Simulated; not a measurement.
# Sn, bcc: geometry optimisation

Theory: DFT, PBEsol, plane waves (420 eV) with PAW, scalar-relativistic. (PAW data from PBE, frozen cores regenerated.)

k-point mesh 12×12×12, Fermi-Dirac smearing 0.1 eV, no spin polarisation. Cell and atoms relax.

Starting structure:

```
Sn
1.0
    -1.91373    1.91373    1.91373
     1.91373   -1.91373    1.91373
     1.91373    1.91373   -1.91373
Sn
1
Direct
  0.00000 0.00000 0.00000
```

Task: The pressure at the start is -3.4 GPa. By how much does the volume change?

Result: From 28.03 to 26.07 Å³ per atom, -7.0 %. The final cell has a = 3.736 Å.

Task: How much energy does the relaxation gain?

Result: 22.6 meV per atom.

Cost: the PBEsol relaxation behind this needed 3.4 s on 2 threads of Arm Neoverse V1. The host was shared with other jobs. The program was a development build.
